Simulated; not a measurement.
A crystal relaxed with r2SCAN has space group Cm (No. 8) and a = 10.624 Å, b = 3.188 Å, c = 5.553 Å, β = 100.0°.

| atom | site | x | y | z |
| --- | --- | --- | --- | --- |
| Xx | 2a | 0.0051 | 0.0000 | 0.0099 |
| Xx | 2a | 0.4964 | 0.0000 | 0.4922 |
| Xx | 2a | 0.2484 | 0.5000 | 0.2499 |
| In | 2a | 0.2513 | 0.0000 | 0.7514 |
| N | 2a | 0.4573 | 0.0000 | 0.8196 |
| N | 2a | 0.4321 | 0.5000 | 0.3101 |
| N | 2a | 0.1853 | 0.0000 | 0.0895 |
| N | 2a | 0.1741 | 0.5000 | 0.5274 |

With r2SCAN the gap is 2.51 eV and direct, at Γ. HSE06 gives a direct gap of 3.25 eV at Γ. Meshes: r2SCAN 8×8×6, HSE06 6×6×4.

Q: Which element is Xx?
A. Ga
B. B
C. Al
D. Tl

A: C. Xx is Al: Al3InN4 as one 8-atom ordering (Cm) on the zincblende lattice. Al is surrounded by 4 N at 1.89–1.96 Å; Al is surrounded by 4 N at 1.86–1.95 Å; Al is surrounded by 4 N at 1.85–1.92 Å; In is surrounded by 4 N at 2.10–2.16 Å; N is surrounded by 3 Al at 1.93 Å and 1 In at 2.16 Å; N is surrounded by 4 Al at 1.92–1.96 Å; N is surrounded by 3 Al at 1.89 Å and 1 In at 2.12 Å; N is surrounded by 2 Al at 1.85–1.86 Å and 2 In at 2.10 Å.

Spin-unpolarised throughout. Whether this structure exists isn't addressed.

The runs are scalar-relativistic, without spin-orbit coupling.

The meshes of the hybrids are coarse, so their gaps aren't converged to the digits shown.

Run times: 6 timed runs behind this (inputs of 8 atoms) took 12 s to 3.4 min of wall time each (median 46 s), on 4 threads of Arm Neoverse V1. Among them: r2SCAN single point, 20 s; r2SCAN relaxation, 47 s; HSE06 single point, 3.4 min. This isn't a like-for-like benchmark. The hosts were shared, and the program was a development build.
